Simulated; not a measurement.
ErC₃ under compression: one row to predict

The structure comes from a generated guess, relaxed at this level; another structure or a mixture of phases may lie lower.

Theory: DFT PBE, scalar-relativistic, plane waves, PAW, and for the lanthanide a 4f-in-core norm-conserving potential. Settings of the last relaxation (4-atom cell): 770 eV, 12×12×8 k points, Gaussian smearing of 0.10 eV, no spin polarisation.

```xyz
4
Lattice="1.8183 1.0498 5.2175 -1.8183 1.0498 5.2175 0.0000 -2.0996 5.2175" Properties=species:S:1:pos:R:3 pbc="T T T"
Er    0.0000    0.0000    0.0000
C     0.0000    0.0000    7.8262
C     0.0000    0.0000    9.1359
C     0.0000    0.0000    6.5165
```

The cell was set to several volumes, with shape and atoms relaxed at each where symmetry leaves them free. Pressure is positive in compression, and energies count from the lowest row. No row has a gap on its mesh.

```csv
row,V (Å³/atom),P (GPa),ΔE (meV/atom)
1,13.147,15.35,77.1
2,13.595,?,?
3,14.043,6.53,17.2
4,14.491,3.01,4.1
5,14.940,-0.01,0.0
6,15.388,-2.61,3.8
7,15.836,-4.84,14.3
8,16.434,-7.33,37.3
```

Problem. Find B = −V·ΔP/ΔV from rows 4 and 6 and from rows 1 and 3, and from the two its slope B′ and its value B0 at zero pressure.

Solution. Rows 4 and 6 give −(14.491 + 15.388)/2 × (-2.61 − (3.01))/(15.388 − 14.491) = 93.6 GPa at a mean pressure of 0.20 GPa. Rows 1 and 3 give −(13.147 + 14.043)/2 × (6.53 − (15.35))/(14.043 − 13.147) = 133.8 GPa at a mean pressure of 10.94 GPa. So B′ = (133.8 − 93.6)/(10.94 − (0.20)) = 3.74 and B0 = 93.6 − 3.74 × (0.20) = 92.9 GPa. A third-order Birch–Murnaghan fit to all the energies gives B0 = 93.3 GPa and B′ = 4.0.

Problem. Estimate the pressure and energy of row 2.

Solution. From row 5, V0 = 14.940 × (1 + (-0.01)/92.9) = 14.938 Å³/atom. Murnaghan's form P = (B0/B′)·[(V0/V)^B′ − 1] gives (92.9/3.74) × [(14.938/13.595)^3.74 − 1] = 10.49 GPa; the computed pressure is 10.61 GPa, so the estimate is off by -0.12 GPa. The work of compression from row 3, with the mean of the two pressures, gives ΔE = 17.2 + (10.49 + 6.53)/2 × (14.043 − 13.595)/160.2 × 1000 = 41.0 meV/atom (1 eV/Å³ = 160.2 GPa); the computed value is 41.0 meV/atom.

An odd number of valence electrons (the lanthanide is held trivalent, its 4f shell in the core) allows no gap without spin; another valence of the lanthanide, a larger cell or a magnetic state could open one. All volumes keep the k mesh of the relaxed cell. A later test with randomly moved atoms came back to the same energy, though modes that don't fit the test's cell weren't probed.

The lanthanide is trivalent by construction, without f bands, f moments or other valences.

Wall times, where recorded: PBE fixed-volume relaxation (7 runs, 4 atoms), 88 s to 1.7 min each; PBE cell relaxation (2 runs, 4 to 8 atoms), 68 s to 2.2 min each. They ran on one thread of Intel Xeon 6975P-C (Granite Rapids). Launch command: `dft run input.yaml --threads 1 --pin off --max-ram 2816MiB --backend cpu --events-out ev --progress --plain --runs-dir out`. This isn't a like-for-like benchmark. The hosts were shared with other jobs. The program was a development build.
